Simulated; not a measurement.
# Relaxation: VF2

Input:

```yaml
crystal:
  lattice:
    - [4.93510075, 0.0, 0.0]
    - [0.0, 4.93510075, 0.0]
    - [0.0, 0.0, 3.24409675]
  atoms:
    - { symbol: V, position: [0.0, 0.0, 0.0], spin: 3.0 }
    - { symbol: V, position: [0.5, 0.5, 0.5], spin: -3.0 }
    - { symbol: F, position: [0.304, 0.304, 0.0] }
    - { symbol: F, position: [0.696, 0.696, 0.0] }
    - { symbol: F, position: [0.804, 0.196, 0.5] }
    - { symbol: F, position: [0.196, 0.804, 0.5] }
kpoints:
  mp_grid: { grid: [5, 5, 7], shift: [0, 0, 0] }
magnetization:
  spin_polarized: true
scf:
  occupations: { method: gaussian, width: 0.0365 }
  lower_state_search: "off"
hamiltonian:
  pseudopotentials: { kind: paw }
  xc: pbe
  hubbard:
    projectors: all-electron-ortho-atomic
    sites: [{ species: V, l: d, u_eff: 3.54 }]
basis:
  ecutwfc: 420
  fft_grid_basis: typed
relax:
  max_steps: 60
  cell: { p_target: 0.0 }
output:
  forces: true
  stress: true
  eigenvalues: true
  bader: true
  populations: true
  elf: true
  write_potential: true
  volumetric_format: npy
  dos:
    e_range: [-12, 8]
    de: 0.05
    projected: { site_lists: { F: [F], V: [V] } }
checkpoint:
  read: saved_state
```

The command:

```bash
dft run input.yaml --threads 2 --pin off --max-ram 4096MiB --backend cpu --events-out ev --progress --plain --runs-dir out
```

Origin of the cell: a known structure type with other elements, at an estimated volume, so it need not be a known compound.

The saved state is a converged single point of the same cell, with its larger moments on V1 up, V2 down.

Steps («new basis» is an SCF on plane waves selected anew at the same cell):

```json
{"step": "1", "ΔF (meV/atom)": "0.0", "max force component (eV/Å)": "0.017", "P (GPa)": "0.92", "volume (Å³)": "79.01", "SCF iterations": "9", "step was": "accepted"}
{"step": "2", "ΔF (meV/atom)": "-1.8", "max force component (eV/Å)": "0.012", "P (GPa)": "0.30", "volume (Å³)": "79.34", "SCF iterations": "6", "step was": "accepted"}
{"step": "3", "ΔF (meV/atom)": "-1.8", "max force component (eV/Å)": "0.008", "P (GPa)": "0.00", "volume (Å³)": "79.51", "SCF iterations": "5", "step was": "accepted"}
{"step": "4", "ΔF (meV/atom)": "-2.3", "max force component (eV/Å)": "0.008", "P (GPa)": "0.08", "volume (Å³)": "79.51", "SCF iterations": "7", "step was": "new basis"}
{"step": "5", "ΔF (meV/atom)": "-2.3", "max force component (eV/Å)": "0.000", "P (GPa)": "0.01", "volume (Å³)": "79.53", "SCF iterations": "4", "step was": "accepted"}
{"step": "6", "ΔF (meV/atom)": "-2.4", "max force component (eV/Å)": "0.000", "P (GPa)": "0.01", "volume (Å³)": "79.53", "SCF iterations": "6", "step was": "new basis"}
```

The starting structure.

Space group P4_2/mnm (No. 136); the run's cell has a = 4.935 Å, b = 4.935 Å, c = 3.244 Å, α = 90.00°, β = 90.00°, γ = 90.00°. Shortest distances: F–V 2.12 Å, F–F 2.74 Å, V–V 3.24 Å.

After:

Space group P4_2/mnm (No. 136); the run's cell has a = 4.899 Å, b = 4.899 Å, c = 3.313 Å, α = 90.00°, β = 90.00°, γ = 90.00°. Shortest distances: F–V 2.12 Å, F–F 2.68 Å, V–V 3.31 Å.

```yaml
crystal:
  lattice:
    - [4.89928, 0.00000, 0.00000]
    - [0.00000, 4.89928, 0.00000]
    - [0.00000, 0.00000, 3.31324]
  atoms:
    - { symbol: V, position: [0.00000, 0.00000, 0.00000] }
    - { symbol: V, position: [0.50000, 0.50000, 0.50000] }
    - { symbol: F, position: [0.30624, 0.30624, 0.00000] }
    - { symbol: F, position: [0.69376, 0.69376, 0.00000] }
    - { symbol: F, position: [0.80624, 0.19376, 0.50000] }
    - { symbol: F, position: [0.19376, 0.80624, 0.50000] }
```

| Property | Result |
| --- | --- |
| Free energy lowered by | 2.4 meV/atom |
| Volume change | 0.65 % |
| Final pressure | 0.01 GPa |
| Relaxation steps listed | 6 |
| Site moments at the end (small spheres, which read low) | V1 +2.3, V2 -2.3 μB |
| Total moment | 0.00 μB |

Caveats: the magnetic state was chosen at the start cell and may not be the lowest after relaxing; the relaxation held the start's symmetry, so the end may be a saddle point.

The run took 70 s on 2 threads of Arm Neoverse V1, with other jobs on the host, peak memory 0.54 GiB, from a saved density.
